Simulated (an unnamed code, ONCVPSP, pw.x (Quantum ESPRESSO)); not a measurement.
## oxygen: does the ONCV potential hold in the solid?

oxygen, optimised norm-conserving Vanderbilt (ONCV), made with ONCVPSP 4.0.1.1 (patched build) (PBE, scalar-relativistic). Core [He], reference 2s2 2p4. Waves: 2s: rc 0.65 bohr, ncon 3, nbas 7, qcut 11.6 1/bohr, local; 2p: rc 1.95 bohr, ncon 5, nbas 10, qcut 7.7 1/bohr, 2 projectors, debl 3.6 Ha; d scattering state at 0.23 Ha: rc 1.85 bohr, ncon 3, nbas 7, qcut 5.9 1/bohr, 1 projector. Local part: the s channel. Core correction: none.

Atomic tests: cutoffs needed: 43 Ha and 55 Ha (the cutoffs (Ha) at which the residual kinetic energy of the hardest occupied pseudo-wave falls to 1 and 0.1 mHa per electron); ghost test: no bound ghost flagged; no localised positive-energy state flagged; largest excitation error: +1853 meV (all-electron minus pseudo) for 2s2 2p1, out of 4 test configurations.

Crystal test: bcc O in pw.x 7.5, no spin, 18³ k-points, Fermi–Dirac smearing 0.01 Ry, cutoffs 130/520 Ry. The reference is all-electron LAPW (unnamed code) with the same functional, mesh and smearing; V0 and B0 come from Birch–Murnaghan fits to the pressures at five volumes. Errors are pseudo minus all-electron; Δ is the rms difference of the E(V) curves that follow from these fits, minima aligned, over ±6 % about the mean V0. Mesh and smearing are coarse, so the numbers serve the comparison and aren't converged zero-temperature values; the lattice is a test structure that the element need not adopt. Spin polarisation is left out.

All-electron: a0 = 2.500 Å (V0 = 7.82 Å³/atom), B0 = 147.5 GPa.

Question: How far does the potential miss the all-electron equation of state?

Answer: mean pressure error (GPa): +0.23; a0 (Å): 2.502; a0 error (%): +0.05; B0 error (%): -0.5; Δ (meV/atom): 0.4.

| V (Å³/atom) | P all-electron (GPa) | P pseudo (GPa) |
| --- | --- | --- |
| 7.368 | 10.01 | 10.24 |
| 7.562 | 5.27 | 5.50 |
| 7.756 | 1.16 | 1.39 |
| 7.950 | -2.41 | -2.19 |
| 8.144 | -5.50 | -5.29 |

Question: At the middle volume, how do free energy and pressure move when the wave cutoff is lowered (ecutrho kept at four times it)?

Answer:

```csv
cutoff (Ry),shift of F (meV/atom),shift of P (GPa)
58,+690.7,-41.86
78,+126.7,-12.67
104,+7.0,-1.33
```

The run at the middle volume (195 k-points, 5 iterations) took about 38 s on one core of a shared host (Neoverse-N1, 64 threads, 124 GiB, load 50).
